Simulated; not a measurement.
**Photoemission of Si(111) with Br on 75 % of the top atoms and H on the rest**

Aim: core-level components, unfolded bands and work function of Si(111) with Br on 75 % of the top atoms and H on the rest.

Main program and level: unnamed code; DFT, PBE, plane-wave PAW, default files, scalar-relativistic.

Most raw output is cut from this account.

**1. Set-up**

The cell holds 32 atoms: 3 Br, 5 H and 24 Si. Its edges and angles: a = 7.679 Å, b = 7.679 Å, c = 24.774 Å, α = 90.0°, β = 90.0°, γ = 60.0°. It derives from Si. How the cell was made: terminated face; group: Br; share of top atoms: 0.75; rest: H; oxygen in back bonds: 0; lower face: H. Regions: ad, 4 atoms (3 Br and 1 H); L1, 4 atoms (4 Si); L2, 4 atoms (4 Si); L3, 4 atoms (4 Si); mid, 4 atoms (4 Si); rest, 12 atoms (8 Si and 4 H). Vacuum lies along c.

**2. Relaxing the atoms**

The cut or typed positions aren't at rest, and spectra shift with geometry, so the relaxation comes first. 12 atoms are held to stand for the bulk. A dipole correction cancels the field between unlike faces.

Contents of input.yaml:

```yaml
crystal:
  lattice:
    - [7.6791796437, 0.0, 0.0]
    - [3.8395898218, 6.6503646517, 0.0]
    - [0.0, 0.0, 24.7737769138]
  atoms:
    - { symbol: Br, position: [0.0, 0.0, 0.717443165] }
    - { symbol: Br, position: [0.5, 0.0, 0.717443165] }
    - { symbol: Br, position: [0.0, 0.5, 0.717443165] }
    - { symbol: H, position: [0.5, 0.5, 0.681518082] }
    - { symbol: Si, position: [0.0, 0.0, 0.626217672] }
    - { symbol: Si, position: [0.5, 0.0, 0.626217672] }
    - { symbol: Si, position: [0.0, 0.5, 0.626217672] }
    - { symbol: Si, position: [0.5, 0.5, 0.626217672] }
[... 20 atom lines left out ...]
    - { symbol: H, position: [0.0, 0.0, 0.282556835] }
    - { symbol: H, position: [0.5, 0.0, 0.282556835] }
    - { symbol: H, position: [0.0, 0.5, 0.282556835] }
    - { symbol: H, position: [0.5, 0.5, 0.282556835] }
kpoints:
  mp_grid: { grid: [3, 3, 1] }
scf:
  occupations: { method: fermi_dirac, width: 0.02 }
  n_extra_bands: 23
hamiltonian:
  xc: pbe
  pseudopotentials: { kind: paw }
output:
  forces: true
  write_potential: true
  volumetric_format: []
efield:
  axis: 3
  dipole_correction: true
relax:
  f_tol: 0.03
  max_steps: 70
  constraints: [{ sites: [20, 21, 22, 23, 24, 25, 26, 27, 28, 29, 30, 31] }]
```

Started as:

```bash
> dft run input.yaml --threads 4 --pin off --max-ram 11264MiB --backend cpu --events-out ev --progress --plain --runs-dir out
```

Elapsed: 33 s, on 4 threads of Arm Neoverse V2, shared host; peak memory 1.8 GiB; 2.1 min of CPU time.

Step by step:

```tsv
step	energy less that of the first step (eV)	largest force component (eV/Å)
1	0.0000	2.8097
2	-0.1523	1.0682
3	-0.1806	0.1178
4	-0.1811	0.0091
```

Forces are held to the 6 operations that the run works with; a distortion that breaks them can't arise in this run.

The atoms that moved most (Å):

```tsv
atom	dx	dy	dz	length
H4	0.000	0.000	0.193	0.193
Si8	0.000	0.000	0.066	0.066
Si10	0.011	0.006	0.042	0.044
Si9	-0.011	0.006	0.042	0.044
Si12	0.000	-0.012	0.042	0.044
Si11	0.000	0.000	0.037	0.037
Si16	0.000	0.000	0.027	0.027
Si13	0.000	0.000	0.027	0.027
```

This step gave:

| Item | Value |
| --- | --- |
| free energy | -23690.3613 eV |
| Fermi energy | 0.4314 eV |
| symmetry operations | 6 |
| gap on the k-mesh | 1.054 eV |
| ionisation potential, upper face | 5.388 eV |
| upper vacuum level less the lowest empty level (Kohn–Sham affinity) | 4.334 eV |
| ionisation potential, lower face | 4.619 eV |

The relaxation ends 5.7 meV an atom lower, with a largest force component of 0.0091 eV/Å on the free atoms.

**3. Layer-resolved bands, DOS and potential**

This is the main run. States are solved along the surface zone's path and weighed by where they lie along the normal, since photoemission sees the top layers. The cell holds 4 small cells, so the bands are unfolded.

Contents of input.yaml:

```yaml
crystal:
  lattice:
    - [7.6791796437, 0.0, 0.0]
    - [3.8395898218, 6.6503646517, 0.0]
    - [0.0, 0.0, 24.7737769138]
  atoms:
    - { symbol: Br, position: [0.0001876655, 0.0001876655, 0.7179507196] }
    - { symbol: Br, position: [0.499624669, 0.0001876655, 0.7179507196] }
    - { symbol: Br, position: [0.0001876655, 0.499624669, 0.7179507196] }
    - { symbol: H, position: [0.5, 0.5, 0.6893038344] }
    - { symbol: Si, position: [0.0002860526, 0.0002860526, 0.6271486506] }
    - { symbol: Si, position: [0.4994278949, 0.0002860526, 0.6271486506] }
    - { symbol: Si, position: [0.0002860526, 0.4994278949, 0.6271486506] }
    - { symbol: Si, position: [0.5, 0.5, 0.6288742289] }
[... 20 atom lines left out ...]
    - { symbol: H, position: [0.0, 0.0, 0.282556835] }
    - { symbol: H, position: [0.5, 0.0, 0.282556835] }
    - { symbol: H, position: [0.0, 0.5, 0.282556835] }
    - { symbol: H, position: [0.5, 0.5, 0.282556835] }
kpoints:
  mp_grid: { grid: [3, 3, 1] }
scf:
  occupations: { method: fermi_dirac, width: 0.02 }
  n_extra_bands: 36
hamiltonian:
  xc: pbe
  pseudopotentials: { kind: paw }
output:
  forces: true
  write_potential: true
  volumetric_format: []
  dos:
    projected:
      site_lists:
        adsorbate: [0, 1, 2, 3]
        layer_1: [4, 5, 6, 7]
        layer_2: [8, 9, 10, 11]
        layer_3: [12, 13, 14, 15]
        middle: [16, 17, 18, 19]
        other_layers: [20, 21, 22, 23, 24, 25, 26, 27, 28, 29, 30, 31]
    de: 0.05
    e_range: [-30, 12]
    method: { smearing: { sigma: 0.12, scheme: gaussian } }
  eigenstates:
    kpoints:
      - [0.33333333, -0.33333333, 0.0]
      - [0.25, -0.375, 0.0]
      - [0.16666667, -0.41666667, 0.0]
      - [0.08333333, -0.45833333, 0.0]
      - [0.0, 0.5, 0.0]
      - [-0.08333333, 0.45833333, 0.0]
      # [... 29 more points ...]
      - [0.25, 0.5, 0.0]
      - [0.29166667, -0.41666667, 0.0]
    e_range: [-8.0, 6.0]
    unfold:
      supercell_matrix: [[2, 0, 0], [0, 2, 0], [0, 0, 1]]
      layers:
        axis: 3
        edges: [0.121096, 0.389661, 0.39488, 0.605627, 0.612577, 0.879409]
efield:
  axis: 3
  dipole_correction: true
```

It took 4.6 min on 4 threads; peak memory 4.8 GiB.

This step gave:

```
Fermi energy                                   : 0.4312 eV
zero of energy                                 : valence-band maximum
share of occupied states in no projected shell : 0.0108 of the occupied states in the window
```

A(k,E), total over k along the path and E. Zero: valence-band maximum.

Ten even steps from '0' (0.09 eV⁻¹) to '9' (6.25 eV⁻¹), each cell a mean:
```
323555445622222464222222111333
222367763463335764444332224532
111234556569998633211222333211
112222245666766432322222234211
432233334554345433232111233234
222111100113432233234444432222
000000000000100001222233320000
000000000000000000001111000000
000000000001210000000000000000
000000000135664221000000000000
000000123456565432221111000000
011122345565446654443322221110
332223444442223444433444433233
333334444310001233334444443333
444454333100000023222222344344
334433332211111222322233334443
555432220000000001222233334555
110001100000000000110000000011
000011111111111111111000000000
001211100000000000111100000000
222211111111111111111222233322
211111000000000000001222211112
```
Columns: k along the path (Å⁻¹) from 0 to 2.58; rows upwards: E (eV) from -7.17 to 5.00.

A(k,E), top over k along the path and E. Zero: valence-band maximum.

Ten even steps from '_' (0.03 eV⁻¹) to '@' (1.15 eV⁻¹), each cell a mean:
```
==--==++****====++##++========****--::::::::::::::::::======
--------****##**----**==----++##++------==--::::::::==**----
....::::--==++++**++**@@@@@@%%++----::....::::::::----::....
....::::::::::--++++****##**++==--------::::::::::--==::....
--::::::::------======--::--======------::......::==--::----
::::::::::..........::--====--::--------==========--::::::::
________________________....______....::::::------..________
________________________________________........____________
______________________..::::..______________________________
________________..::++**####++----::....____________________
________....::==******++==++****======--------::::..________
::::--==++**##########%%%%%%%%####**++++++======++++==----::
####**######**##%%%%@@%%%%%%@@%%@@@@##**++++****++++**######
****####****####**##++------==******%%@@@@%%%%%%##**********
%%##****##%%##++**--..........::++++==++****++++**####**##%%
++****####++++++------------------++++====**########%%%%**++
%%@@@@##**++==--::................--==++++++++++****##%%%%%%
::........::..______________________..::..................::
______..::..::------------------------..::__________________
____..::::--::..__________________....--::..________________
::::::::::..............................::::::::::::::::::::
..........______________________________..::::::::::........
```
Columns: k along the path (Å⁻¹) from 0 to 2.58; rows upwards: E (eV) from -7.17 to 5.00.

A(k,E), middle over k along the path and E. Zero: valence-band maximum.

Ten even steps from '_' (0.04 eV⁻¹) to '@' (2.67 eV⁻¹), each cell a mean:
```
--::==++==++--==++**..______..--**--..................------
::::::==##%%%%**----++::..::==****============--::::====--::
......::--++****##****@@@@@@@@##====::....::::::--==----....
..::::::::::--==**####%%%%%%##++----==--::::::::::--**--::..
++==--========++++**##++==++**++==--------......::====--==++
------::::..........::======--------::--==++========--------
________________________....______::----::----====::..______
______________________________________..::::::::..__________
______________________..::::..______________________________
__________________::==++****==::::..________________________
____________..::--==++**####++==::::::::........____________
____....::::--==++******==++####**======----::::::......____
----::::::::--========......::========--============--::----
----------======----__________::--------====++++==----------
----====++==------..____________::::::::::::::::--==--------
::::::--::::----::..............::::::......::::::--==--::::
====++==--::::::__________________::::::::........::--======
::..______::::______________________..::________________..::
________::..............................::__________________
____..::....__________________________....::..______________
----::::....::::::::::........::::::::....::----------------
::::....::..__________________________..::::::::::::..::::::
```
Columns: k along the path (Å⁻¹) from 0 to 2.58; rows upwards: E (eV) from -7.17 to 5.00.

A(k,E), bottom over k along the path and E. Zero: valence-band maximum.

Ten even steps from '0' (0.02 eV⁻¹) to '9' (2.13 eV⁻¹), each cell a mean:
```
332345455521111365332211111333
222355654574446874433221113532
111223455569998532111222333211
011111235555554322221111123110
321112222344334432121100132123
001000000012321122223433321100
000000000000000001111222210000
000000000000000000000111000000
000000000001110000000000000000
000000000124653210000000000000
000000012455455432110000000000
000011134443224433333222100000
000011333320001232223333321000
111124323200000122111222333211
223453232000000013211111123322
445423321111111111332222223544
544332110000000001122333333445
100001000000000000010000000001
000010111111111111111000000000
000111100000000000111100000000
121211111111111111111122222221
111111000000000000001111111111
```
Columns: k along the path (Å⁻¹) from 0 to 2.58; rows upwards: E (eV) from -7.17 to 5.00.

Peaks of A(k,E) at the labelled points: for each region the eleven nearest the zero at most, each over 6 % of that point's highest, less those above the energy where the solved bands run out; weight and spread sum the levels within three half widths or 0.3 eV, so near peaks share levels. Peaks of the spectral function, the first 40 of 130 rows:

```tsv
point	weight on	E (eV)	A (1/eV)	weight near the peak	rms spread of levels (eV)
K	total	-4.28	3.64	2.954	0.189
K	total	-4	3.725	3.038	0.205
K	total	-3.16	3.447	1.772	0.096
K	total	-2.62	2.534	1.914	0.263
K	total	-2.12	2.547	1.932	0.221
K	total	-1.74	1.831	1.665	0.186
K	total	2.02	2.239	0.922	0.032
K	total	2.6	4.238	2.054	0.052
K	total	3.5	0.705	0.246	0.146
K	total	3.98	1.65	0.826	0.146
K	total	4.66	4.104	2.008	0.089
K	top	-4.26	1.325	0.705	0.119
K	top	-3.8	1.034	0.438	0.079
K	top	-3.06	1.367	0.976	0.226
K	top	-2.62	0.972	0.892	0.24
K	top	-2.1	0.946	0.812	0.212
K	top	-1.74	0.944	0.764	0.186
K	top	2.02	0.521	0.225	0.038
K	top	2.62	0.655	0.314	0.065
K	top	3.52	0.194	0.082	0.146
K	top	3.98	0.433	0.233	0.162
K	top	4.66	0.963	0.48	0.104
K	middle	-4.44	1.836	1.176	0.158
K	middle	-3.82	0.858	0.729	0.212
K	middle	-3.18	1.316	0.646	0.084
K	middle	-2.62	1.078	0.747	0.261
K	middle	-2.12	1.174	0.868	0.223
K	middle	-1.74	0.717	0.7	0.182
K	middle	2.02	1.418	0.598	0.027
K	middle	2.6	2.328	1.123	0.05
K	middle	3.5	0.317	0.102	0.144
K	middle	3.98	0.714	0.35	0.136
K	middle	4.66	1.506	0.731	0.088
K	bottom	-6.64	1.022	0.477	0.006
K	bottom	-3.98	1.946	1.145	0.12
K	bottom	-3.2	0.98	0.441	0.08
K	bottom	-2.62	0.45	0.259	0.249
K	bottom	-2.14	0.369	0.202	0.174
K	bottom	2.04	0.279	0.092	0.043
K	bottom	2.6	1.158	0.568	0.048
```

The DOS has structure finer than the step of the table below, so its rows give means over 1 eV, whole bins alone (the curve runs from -16.9 to 4.70 eV). Peaks (eV: height): total -6.6: 26.8, -2.5: 26.3, -1.5: 28.3, 4.3: 40.8; Si 3p -4.2: 16.0, -2.5: 17.7, -1.5: 20.3, 4.3: 21.8; Si 3s -10.6: 8.14, -9.6: 9.80, -9.0: 12.1, -6.6: 11.2; Br 4p -3.1: 4.45, -2.5: 6.44, -2.0: 5.98, -1.5: 6.19; H 1s -6.5: 1.71, -5.3: 1.12, -3.9: 2.18, 4.0: 1.16.

DOS against E, zero at the valence-band maximum; means over each step; values in states/eV/cell:

```tsv
E (eV)	total	Si 3p	Si 3s	Br 4p	H 1s	Br 4s
-16	0	0	0	0	0	0
-15	6.00	0.581	0.357	0.0347	6.8e-4	5.01
-14	3.3e-4	3.0e-5	1.8e-5	0	0	2.8e-4
-13	0	0	0	0	0	0
-12	0.188	0.0118	0.170	4.8e-4	0.00328	9.5e-4
-11	4.02	0.792	3.07	0.0182	0.0880	0.0332
-10	7.54	1.94	5.23	0.0559	0.198	0.0741
-9	8.21	2.29	5.45	0.0841	0.260	0.0730
-8	4.76	1.40	2.80	0.128	0.324	0.0659
-7	9.52	4.18	4.36	0.283	0.527	0.0803
-6	7.40	3.51	2.85	0.378	0.516	0.0610
-5	3.93	1.76	1.07	0.540	0.442	0.0599
-4	17.6	11.6	1.27	2.83	1.58	0.0972
-3	18.7	13.2	0.813	3.80	0.649	0.0140
-2	21.2	14.8	0.684	5.04	0.377	0.00610
-1	10.9	8.02	0.150	2.36	0.208	0.00138
0	2.03	1.77	3.5e-4	0.213	3.5e-5	0
1	2.17	1.20	0.594	0.0412	0.0289	0.00595
2	12.3	6.57	3.12	0.511	0.248	0.0768
3	20.0	11.5	3.44	0.545	0.654	0.0983
4	25.3	14.2	3.09	0.304	0.692	0.0525
```

Sums over each group's atoms; a table of it gives point samples, which can step over narrow peaks. Table of DOS of the group by E, zero at the valence-band maximum; 7 of 14 lines; values in states/eV:

```tsv
E (eV)	other layers: Si 3p	adsorbate: Br 4p	layer 2: Si 3p	layer 3: Si 3p	middle: Si 3p	layer 1: Si 3p	other layers: Si 3s
-16	0	0	0	0	0	0	0
-15	9.0e-5	0.0726	0.145	0.00712	0.00171	1.08	4.0e-5
-14	0	0	0	0	0	0	0
-13	0	0	0	0	0	0	0
-12	1.5e-4	1.8e-5	8.2e-5	1.7e-5	0	1.4e-4	0.00179
-11	0.0458	0.00573	0.0165	0.0434	0.0499	0.0290	0.327
-10	0.506	0.0575	0.256	0.194	0.206	0.267	1.74
-9	1.36	0.180	0.702	0.546	0.605	0.743	3.63
-8	0.525	0.0739	0.218	0.139	0.0737	0.0459	1.11
-7	0.152	0.0367	0.0977	0.0795	0.128	0.0741	0.189
-6	1.10	0.345	0.471	1.12	1.04	0.782	0.964
-5	0.421	0.326	0.128	0.634	0.629	0.310	0.162
-4	5.52	3.04	1.89	0.987	0.890	2.63	0.138
-3	3.28	3.82	2.36	2.23	2.10	2.01	0.159
-2	5.15	5.26	2.31	2.60	2.64	1.78	0.248
-1	2.37	2.30	2.23	1.11	1.24	1.38	0.0249
0	0.273	0.0905	0.221	0.195	0.235	0.263	3.2e-5
1	0.357	0.0338	0.167	0.402	0.441	0.252	0.179
2	2.26	0.738	1.13	1.56	1.81	1.70	1.17
3	3.46	0.486	1.58	2.85	2.41	2.08	1.33
4	3.64	0.454	1.94	1.76	2.12	1.75	1.07
```

Simulated valence spectra by photon energy, shown to 13 eV, since a deeper line would dwarf them at some energies; the 100 % can be that line's tail at the edge; this run's widths, added to any smearing of the DOS itself: Gaussian 0.15 eV, Lorentzian 0.1 eV plus 0.05 an eV of depth. The intensity by binding energy, zero at the valence-band maximum; values in % of the maximum within 13 eV:

```tsv
binding energy (eV)	21.2 eV	100 eV	1486.7 eV	5950 eV	8047.8 eV
-1.0	1.01	1.50	1.25	1.45	1.55
-0.5	1.54	2.32	1.82	2.01	2.11
0.0	4.77	10.9	5.53	5.10	5.12
0.5	13.2	23.5	14.2	13.0	12.9
1.0	45.2	59.0	45.1	42.9	42.4
1.5	92.1	98.8	91.2	89.0	88.4
2.0	94.5	94.6	93.8	92.9	92.4
2.5	99.7	99.7	99.8	99.9	99.9
3.0	71.3	88.6	72.7	72.9	73.4
3.5	61.1	87.2	65.1	67.7	69.3
4.0	57.8	81.7	61.2	66.0	68.6
4.5	22.8	38.8	28.7	33.3	35.5
5.0	13.3	25.2	21.2	28.0	30.8
5.5	17.2	34.5	29.7	41.0	45.6
6.0	11.3	40.8	32.1	46.5	52.4
6.5	13.0	57.2	44.7	67.0	76.1
7.0	6.66	31.3	25.2	38.6	44.0
7.5	6.52	31.5	25.9	40.4	46.2
8.0	5.04	28.4	25.0	40.2	46.2
8.5	4.71	34.3	30.8	49.9	57.4
9.0	5.52	48.1	43.2	70.4	81.0
9.5	4.38	43.3	41.1	67.6	78.0
10.0	3.42	34.5	32.1	53.3	61.6
10.5	2.51	27.8	27.2	45.7	52.9
11.0	1.36	17.4	17.6	30.2	35.2
11.5	-	11.1	11.7	20.7	24.3
12.0	-	6.45	6.24	12.1	14.7
12.5	-	5.76	5.22	11.2	14.0
```

Maxima picked by a test of local sharpness, so broad peaks and shoulders can be missing; peaks within 0.45 eV of a curve's cut are left out. Valence peaks, by row, the first 40 of 62 rows:

```tsv
photon energy (eV)	binding energy (eV)	height (% of the maximum within 13 eV)	main shell	its share (%)
21.2	8.975	5.532	Br 4p	40.52
21.2	8.225	5.614	Br 4p	49.65
21.2	7.325	7.223	Br 4p	59.79
21.2	6.525	13.12	Br 4p	61.87
21.2	5.325	19.33	Br 4p	80.44
21.2	3.675	64.8	Br 4p	86.41
21.2	2.475	100	Br 4p	94.29
21.2	1.975	95.11	Br 4p	95.49
21.2	1.525	92.64	Br 4p	93.73
21.2	0.3755	14.61	Br 4p	91.65
100	14.93	108.8	Br 4s	92.14
100	9.575	43.79	Si 3s	68.69
100	9.025	48.18	Si 3s	67.19
100	8.275	35.65	Si 3s	63.7
100	7.325	34.31	Si 3s	55.74
100	6.575	59.35	Si 3s	45.67
100	5.925	41.55	Si 3p	43.44
100	5.425	35.01	Si 3p	38.57
100	3.625	91.61	Si 3p	64.69
100	2.525	99.75	Si 3p	58.59
100	1.975	94.92	Si 3p	60.08
100	1.525	100	Si 3p	62.66
100	0.3755	29.27	Si 3p	81.64
1487	14.93	92.63	Br 4s	96.17
1487	9.575	41.51	Si 3s	86.61
1487	9.025	43.33	Si 3s	84.81
1487	8.275	31.91	Si 3s	80.49
1487	7.325	28.58	Si 3s	72.78
1487	6.575	46.18	Si 3s	69.59
1487	5.925	32.69	Si 3s	63.03
1487	5.375	30.81	Br 4p	43.57
1487	3.675	69.63	Br 4p	70.08
1487	2.475	100	Br 4p	82.17
1487	1.975	94.35	Br 4p	83.88
1487	1.525	91.98	Br 4p	82.26
1487	0.3755	15.89	Br 4p	73.43
5950	14.93	235.4	Br 4s	98.1
5950	9.575	68.38	Si 3s	87.64
5950	9.025	70.66	Si 3s	86.2
5950	8.275	51.52	Si 3s	82.65
```

(Part 1 of 2 ends here.)

[Logs are printed without paths, hosts, clocks, repeated set-up lines and the standing remarks that a program may print on its own settings, such as how far it seeks lower states.]

[Hosts, paths, dates, database ids (printed as entryN), source tags and the programs' standing remarks are cut or masked in the printed files.]

[Maps of the electrostatic potential energy from the program leave out the sawtooth potential of an applied field or a dipole correction, so their vacuum need not be flat; work functions include it.]
